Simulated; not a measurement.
Computed with an electronic-structure code, DFT PBE, scalar-relativistic, plane waves, PAW. All cells share a 420 eV cutoff and Γ-centred k meshes spaced at most about 0.3 Å⁻¹ (about 0.25 or finer for metals, 2π included). No spin polarisation.

These are static total energies at zero pressure.

Two forms of La3F were relaxed alike.

1.

```cif
data_structure
_symmetry_space_group_name_H-M 'I4/mmm'
_symmetry_Int_Tables_number 139
_cell_length_a 4.1423
_cell_length_b 4.1423
_cell_length_c 14.0796
_cell_angle_alpha 90.000
_cell_angle_beta 90.000
_cell_angle_gamma 90.000
_cell_volume 241.59
loop_
_atom_site_label
_atom_site_type_symbol
_atom_site_symmetry_multiplicity
_atom_site_Wyckoff_symbol
_atom_site_fract_x
_atom_site_fract_y
_atom_site_fract_z
_atom_site_occupancy
La1 La 4 d 0.00000 0.50000 0.25000 1
La2 La 2 b 0.50000 0.50000 0.00000 1
F1 F 2 a 0.00000 0.00000 0.00000 1
```

2.

```cif
data_structure
_symmetry_space_group_name_H-M 'Pm-3m'
_symmetry_Int_Tables_number 221
_cell_length_a 5.1602
_cell_length_b 5.1602
_cell_length_c 5.1602
_cell_angle_alpha 90.000
_cell_angle_beta 90.000
_cell_angle_gamma 90.000
_cell_volume 137.41
loop_
_atom_site_label
_atom_site_type_symbol
_atom_site_symmetry_multiplicity
_atom_site_Wyckoff_symbol
_atom_site_fract_x
_atom_site_fract_y
_atom_site_fract_z
_atom_site_occupancy
La1 La 3 d 0.00000 0.00000 0.50000 1
F1 F 1 a 0.00000 0.00000 0.00000 1
```

Problem. Which form is favoured at zero pressure, and by what margin per atom?

Solution. Cell 2 is lower, by 219 meV/atom. Cell 1 has space group I4/mmm (No. 139), 30.2 Å³/atom and no gap on its mesh; cell 2 has the anti-ReO3 type, space group Pm-3m (No. 221), 34.4 Å³/atom and no gap. Counting La atoms around F (those within 1.25 times the shortest such distance or 1.15 times the sum of covalent radii, 1.27 where that leaves under three), cell 1 has F 4 and cell 2 has F 6. The lower one is the more open, so pressure narrows the difference. In cell 1, La on a site of symmetry -4m2 is surrounded by 4 La at 2.93 Å, 4 F at 4.08 Å and 8 La at 4.08–4.14 Å; La on a site of symmetry 4/mmm has 4 F at 2.93 Å and 12 La at 4.08–4.14 Å; F has 4 La at 2.93 Å. In cell 2, around La lie 2 F at 2.58 Å and 8 La at 3.65 Å; F has 6 La at 2.58 Å. Both come from invented guesses.

Cells relaxed within their symmetry can be saddle points.
